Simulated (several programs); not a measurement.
Cd2SeS (ordering on rocksalt) from semi-empirical methods to plane-wave DFT

An ordered 4-atom cell of Cd2SeS on the rocksalt lattice (P4/mmm), relaxed with r2SCAN in the unnamed code, was computed with several methods. The symmetry is P4/mmm (No. 123, tetragonal); conventional cell a = 3.944 Å, c = 5.568 Å, 21.65 Å³ an atom. S has 6 Cd at 2.78–2.79 Å; Cd has 2 S at 2.78 Å and 4 Se at 2.79 Å; Se has 6 Cd at 2.78–2.79 Å; Cd has 2 Se at 2.78 Å and 4 S at 2.79 Å. The calculation is spin-unpolarised, and the structure need not be a phase that has been made.

Space group P4/mmm (No. 123). a = 3.944 Å, b = 3.944 Å, c = 5.568 Å, α = 90.00°, β = 90.00°, γ = 90.00°
```
atom  site  symmetry       x       y       z
   S    1a     4/mmm  0.0000  0.0000  0.0000
  Cd    1b     4/mmm  0.0000  0.0000  0.5000
  Se    1d     4/mmm  0.5000  0.5000  0.5000
  Cd    1c     4/mmm  0.5000  0.5000  0.0000
```

Gaps and times are for a single point on this cell; volume and bulk modulus come from each method's own relaxation or energy curve at fixed shape, which is too stiff where a cell has free coordinates or axes. Times are rough, from shared hosts (Arm Neoverse V1). A double dagger marks a value from a curve with shape and coordinates held. A star marks a curve whose lowest point is an end point. PM6 (MOPAC), PM7 (MOPAC), GFN1-xTB (tblite), GFN2-xTB (tblite) treat a cluster of cells at its zone centre, which samples few k points: where these miss a band edge, the gap comes out too large for that reason alone. Gaps from k meshes are read at a limited set of points (mesh, symmetry points, PBE's band edges), so each method's own least gap may be somewhat smaller. Force fields have no electrons; where one was fitted to this phase, its volume and modulus reflect the fit. xTB and the PM methods were fitted mostly to molecules, and can miss a solid's gap by electronvolts. Minimal bases can be far off for gaps. Times of the plane-wave ladder aren't listed, since it ran on unlike processors and cards. d marks a direct gap, i an indirect one (no mark: not told apart), a dash a value that wasn't computed or didn't pass its checks.

```
                              method              kind      gap (eV)  own volume (Å³/atom)  bulk modulus (GPa)  atoms computed  processor time
            CdTeZnSeHgS0.sw (LAMMPS)       force field             –                 25.56                127‡               4               –
light PBE (260 eV and a coarse mesh)  light plane-wave  overlap 0.11                     –                   –               4           1.9 s
                   GFN1-xTB (tblite)     tight binding          0.02                22.67‡                 61‡         cluster               –
                         PM7 (MOPAC)    semi-empirical          4.40               23.92*‡               172*‡         cluster               –
                   GFN2-xTB (tblite)     tight binding             0                23.55‡                 39‡         cluster               –
                      PBE/SZV (CP2K)       small basis  overlap 0.48                22.68‡                 73‡               4               –
                                 PBE         semilocal  overlap 0.35                 22.20                 66‡               4               –
                         PM6 (MOPAC)    semi-empirical          2.14                     –                   –         cluster               –
              PBE/single zeta (GPAW)       small basis             0                     –                   –               4               –
                              r2SCAN         semilocal        0.12 i                 21.65                 76‡               4               –
                     PBE/DZVP (CP2K)       small basis  overlap 0.39                22.61‡                 64‡               4               –
                             PBE+SOC         semilocal  overlap 0.41                     –                   –               4               –
                               HSE06            hybrid        0.48 i                     –                   –               4               –
```

Against HSE06 (0.48 eV) and with closed or daggered gaps left aside, the nearest gap at the points sampled is that of r2SCAN (-0.36 eV) and the farthest that of PM7 (MOPAC) (+3.92 eV). HSE06 is only a yardstick of convenience, and nearness to it can be luck.

Volumes against r2SCAN's: CdTeZnSeHgS0.sw (LAMMPS) +18.1 %, PBE +2.5 %.

With PBE the bands overlap or touch, or nearly. Semilocal functionals can close a real gap, so this doesn't show a metal; small gaps of other methods may in turn close between the points read or with spin-orbit coupling, and the solid may be a semimetal.

Only the rows marked +SOC include spin-orbit coupling.
